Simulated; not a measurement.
## 4 guesses for HfBr₃ and where they end

Level of theory: DFT PBE, scalar-relativistic, plane waves, PAW. Settings: cutoff 420 eV, Γ-centred meshes spaced at most about 0.3 Å⁻¹, and about 0.25 Å⁻¹ or finer for metals (2π included), Gaussian smearing. No spin polarisation in the final relaxations.

Each guess was relaxed in cell and atoms at zero pressure, within the symmetry of its start. All energies are static (0 K, no zero-point motion). Coordination counts Br atoms around Hf (those within 1.25 times the shortest such distance or 1.15 times the sum of covalent radii, 1.27 where that leaves under three; a plus sign parts nearer from farther groups).

```csv
guess,made from,start group,V start (Å³/atom),end group,V end (Å³/atom),coordination at the end,gap on mesh (eV),E over the lowest end (meV/atom)
1,random cell,Fm-3m,33.4,Fm-3m (BiF3 (D0_3)),22.3,Hf 8+6,0,843
2,random cell,P4/mmm,35.1,Pm-3m (ReO3),36.9,Hf 6,0,0
3,random cell,P6mm,35.8,P6/mmm (anti-Li3N),29.3,Hf 2+6,0,243
4,random cell,P6/mmm,31.1,?,?,?,?,?
```

Guess 4 as it starts:

```
CELL_PARAMETERS angstrom
4.80810 0.00000 0.00000
-2.40405 4.16394 0.00000
0.00000 0.00000 6.20415
ATOMIC_POSITIONS crystal
Hf 0.00000 0.00000 0.00000
Br 0.50000 0.00000 0.00000
Br 0.00000 0.50000 0.00000
Br 0.50000 0.50000 0.00000
```

Task: Fill in the missing row: what does this guess relax into, and where does it rank?

Result: It ends in space group P6/mmm (No. 191), with a = 6.032 Å, c = 3.589 Å, 28.3 Å³/atom and no gap; its coordination is Hf 6. It lies 1.17 eV/atom over the lowest end, above guess 1 and so the highest of the set. Counting Br atoms around Hf, this end and the lowest (guess 2) both have Hf 6.

```
CELL_PARAMETERS angstrom
6.03219 0.00000 0.00000
-3.01610 5.22403 0.00000
0.00000 0.00000 3.58941
ATOMIC_POSITIONS crystal
Hf 0.00000 0.00000 0.00000
Br 0.50000 0.00000 0.00000
Br 0.00000 0.50000 0.00000
Br 0.50000 0.50000 0.00000
```

Formation energies are uncorrected and refer to the elements' standard structures at the same level. The references include crystalline Br.

Task: Is the lowest end bound against the elements?

Result: Yes: its formation energy is −1.06 eV/atom. A negative formation energy is needed for stability but isn't enough: competing phases decide.

These runs have no spin–orbit coupling, which can matter for Hf. In Pm-3m, P6/mmm at 29.3 Å³/atom, Fm-3m, P6/mmm at 28.3 Å³/atom an odd number of electrons in the primitive cell allows no gap without spin; a larger cell or a magnetic state could open one. A magnetic state wasn't ruled out in cells without spin, among them Pm-3m, P6/mmm at 29.3 Å³/atom, Fm-3m, P6/mmm at 28.3 Å³/atom. The reference form of Br is held partly by dispersion forces, which this level lacks. Cells relaxed within their symmetry can be saddle points. A lower structure may well exist outside this small set. Some types were kept out of the candidates beforehand, so the set may lack a known form.

Cost: 4 of the runs behind this (PBE cell relaxation; inputs of 4 atoms) needed 2.2 to 4.1 min of wall time each, on one thread of Intel Xeon at 2.5 GHz (Skylake/Cascade Lake). Launch command: `dft run input.yaml --threads 1 --pin off --max-ram 2560MiB --backend cpu --events-out ev --progress --plain --runs-dir out`. The hosts were shared with other jobs. The program was a development build.
